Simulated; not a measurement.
Structures of HgTe3: which is lowest?

Plane-wave DFT with scalar-relativistic PAW potentials, cutoff 420 eV, Γ-centred meshes chosen by cell and gap, Gaussian smearing with energies taken to zero width. Every cell was relaxed (cell and atoms) in a run of its own, within the symmetry of its start. Functional: PBE.

Relaxed structures (starts from databases or built by putting these elements on another compound's sites):
A. Fm-3m, 4 atoms in the computed cell, a = 7.656 Å; sites (symmetry × multiplicity) Hg m-3m × 4, Te -43m × 8 + m-3m × 4; start: built
B. Pm-3m, 4 atoms in the computed cell, a = 4.863 Å; sites (symmetry × multiplicity) Hg m-3m × 1, Te 4/mm.m × 3; start: built

Problem. Rank them by energy. Could pressure change the order?

Solution.
| structure | group | E − E(lowest) (meV/atom) | V (Å³/atom) | gap on mesh (eV) |
| --- | --- | --- | --- | --- |
| A | Fm-3m | 0.0 | 28.05 | 0.00 |
| B | Pm-3m | 84 | 28.74 | 0.00 |

A is lowest, 84 meV/atom under B. The lowest is also the densest of these, so pressure wouldn't bring one of the others in at first order. Other structures may lie lower than all of these, and vibrations aren't counted.

Spin-orbit coupling is left out, which matters for the bands of heavy elements.

Run times: of two timed runs behind this (PBE cell relaxation; inputs of 4 atoms), the shorter needed 40 s of wall time and the longer 72 s, on one thread of Intel Xeon Platinum 8259CL (Skylake/Cascade Lake). The hosts were shared, so the times are rough. The program was a development build.
